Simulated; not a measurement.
A trial cell of Al₃InSb₄, before relaxation:

```xyz
8
Lattice="-2.8882 2.8882 5.7765 2.8882 -2.8882 5.7765 2.8882 2.8882 -5.7765" Properties=species:S:1:pos:R:3 pbc="T T T"
Al    0.0000    0.0000    0.0000
Al    2.8882    0.0000    2.8882
Al    0.0000    2.8882    2.8882
In    0.0000    0.0000    5.7765
Sb    1.4441    1.4441    4.3324
Sb    1.4441    1.4441   -1.4441
Sb   -1.4441    1.4441    7.2206
Sb    1.4441   -1.4441    7.2206
```

These are results of DFT PBE, scalar-relativistic, plane waves, PAW, not measurements. Cutoff 420 eV, Gaussian smearing, Γ-centred meshes. Cell and atoms relax first on a coarse mesh and then on a converged one. In between, the cell is made exact in the group found at 0.06 Å. The steps can't lower the symmetry of their start. No spin polarisation.

A guess keeps its type if space group and coordination stay and the shape of the cell changes little (axis ratios within about 15 %, angles within 6°); the volume may change.

Q: Will the relaxed cell still be of the starting type?

A: It keeps its type. The symmetry stays I-42m (No. 121). The volume per atom grows by 31.0 %, from 24.1 to 31.6 Å³. The shortest distance goes from 2.50 Å (Al–Sb and In–Sb) to 2.69 Å (Al–Sb). The ratio c/a of the conventional cell changes by a factor of 1.00. Counting neighbours within 15 % of an atom's shortest distance, the start has Al 4, In 4, Sb 4 and the end Al 4, In 4, Sb 4.

The zero of energy is the elements' standard structures at the same level; no fitted shifts are applied.

Q: At what energy does it end?

A: −0.158 eV/atom. It lies below the elements, which doesn't yet make it stable against other compounds or structures.

The last run used a 6×6×6 mesh for its 8-atom cell and Gaussian smearing of 0.02 eV. Spin–orbit coupling, which can matter for Sb, is left out. Symmetry constrained the relaxation, so the result can be a saddle point.

Wall-clock times with 8 atoms in the input, where recorded: PBE single point, 4.5 s; PBE cell relaxation (2 runs), 39 to 63 s each. They ran on one thread of AMD EPYC 9R45 (Zen 5). Launch command: `dft run input.yaml --threads 1 --pin off --max-ram 2560MiB --backend cpu --events-out ev --progress --plain --runs-dir out`. The times give a sense of scale, and aren't a controlled comparison. The hosts were shared, so the times are rough. The program was a development build.
